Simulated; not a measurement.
A relaxed cell of InCuC6N6 is given with its symmetry left out. The cell was found from a structure generator's guess, not taken from experiment.

Theory: DFT PBE, scalar-relativistic, plane waves, PAW. Cutoff 420 eV, Γ-centred mesh, Gaussian smearing, collinear spin.

```
In Cu C N
1.0
     0.00000    5.49295    5.49295
     5.49295    0.00000    5.49295
     5.49295    5.49295    0.00000
In Cu C N
1 1 6 6
Direct
  0.00000 0.00000 0.00000
  0.50000 0.50000 0.50000
  0.78856 0.21144 0.21144
  0.21144 0.78856 0.21144
  0.21144 0.21144 0.78856
  0.21144 0.78856 0.78856
  0.78856 0.21144 0.78856
  0.78856 0.78856 0.21144
  0.68270 0.31730 0.31730
  0.31730 0.68270 0.31730
  0.31730 0.31730 0.68270
  0.31730 0.68270 0.68270
  0.68270 0.31730 0.68270
  0.68270 0.68270 0.31730
```

Energies over the elements count from the elements' standard structures at the same level (N₂ as a molecule), with no fitted energy shifts.

(1) What space group does it have?

(2) How far does it lie from the elements in energy?

(3) Is it a metal?

(4) Which magnetic moments does it keep?

(5) From what recipe could a structure generator have reached it?

## Answers

(1) Fm-3m (No. 225). Conventional cell: a = 10.986 Å. Around In lie 6 C at 2.32 Å; Cu is surrounded by 6 N at 2.01 Å; C is surrounded by 1 N at 1.16 Å and 1 In at 2.32 Å; around N lie 1 C at 1.16 Å and 1 Cu at 2.01 Å.

(2) +0.708 eV/atom. A positive value: parting into the elements would lower its energy.

(3) No, the gap on the 6×6×6 mesh is 0.45 eV.

(4) 0.14 μB per atom net, the space between the atoms included; by site: Cu 1.0 μB.

(5) One such recipe: cyanide-bridged rock-salt net of two metals, 0 guest cations a cell (Fm-3m, No. 225). Other recipes can lead to the same cell.

The last run used collinear spin, a 6×6×6 mesh for its 14-atom cell and Gaussian smearing of 0.02 eV. Kohn–Sham gaps at this level usually fall short of measured ones. The reference form of C is held partly by dispersion forces, which this level lacks. Another magnetic order may lie lower. A structure relaxed within its symmetry needn't be a true minimum.

Wall-clock times with 14 atoms in the input, where recorded: PBE single point, 24 s; PBE cell relaxation (2 runs), 1.9 to 2.3 min each. They ran on one thread of Intel Xeon Platinum 8488C (Sapphire Rapids). Launch command: `dft run input.yaml --threads 1 --pin off --max-ram 2560MiB --backend cpu --events-out ev --progress --plain --runs-dir out`. The times give a sense of scale, and aren't a controlled comparison. The hosts were shared with other jobs. The program was a development build.
